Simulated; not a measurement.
Theory: DFT PBE, scalar-relativistic, plane waves, PAW. Settings: cutoff 420 eV, Γ-centred meshes spaced at most about 0.3 Å⁻¹, and about 0.25 Å⁻¹ or finer for metals (2π included), Gaussian smearing. No spin polarisation.

All energies are static (0 K, no zero-point motion).

Question: Order these relaxed structures of Cd2Se3S by energy, lowest first, with the energy over the lowest of them.
A.

Space group P-6m2 (No. 187). a = 5.359 Å, b = 5.359 Å, c = 7.431 Å, α = 90.00°, β = 90.00°, γ = 120.00°
```json
{"atom": "Cd", "site": "2g", "symmetry": "3m.", "x": "0.0000", "y": "0.0000", "z": "0.1810"}
{"atom": "Se", "site": "3k", "symmetry": "mm2", "x": "0.1727", "y": "0.8273", "z": "0.5000"}
{"atom": "S", "site": "1e", "symmetry": "-6m2", "x": "0.6667", "y": "0.3333", "z": "0.0000"}
```

B.

Space group R-3m:H (No. 166). a = 6.119 Å, b = 6.119 Å, c = 14.092 Å, α = 90.00°, β = 90.00°, γ = 120.00°
```json
{"atom": "Cd", "site": "6c", "symmetry": "3m", "x": "0.3333", "y": "0.6667", "z": "0.4879"}
{"atom": "Se", "site": "9e", "symmetry": ".2/m", "x": "0.1667", "y": "0.3333", "z": "0.3333"}
{"atom": "S", "site": "3a", "symmetry": "-3m", "x": "0.0000", "y": "0.0000", "z": "0.0000"}
```

Answer: A (0 meV/atom), B (32 meV/atom). Counting S or Se atoms around Cd (for each partner element, those within 1.25 times its shortest distance or 1.15 times the sum of covalent radii, where it is the nearest in units of that sum or under 1.3): A has Cd 3; B has Cd 4. A holds Se–Se units of three or more atoms (shortest 2.58 Å); in B the shortest Se–Se distance is 3.06 Å. Both come from invented guesses. The lowest form computed isn't among them: it has space group P-4m2 (No. 115), 27.7 Å³/atom and lies 0.33 eV/atom below the best shown. Even the lowest of the cells shown lies +0.22 eV/atom against the elements.

Cells relaxed within their symmetry can be saddle points. Some types were kept out of the candidates beforehand, so the set may lack a known form.
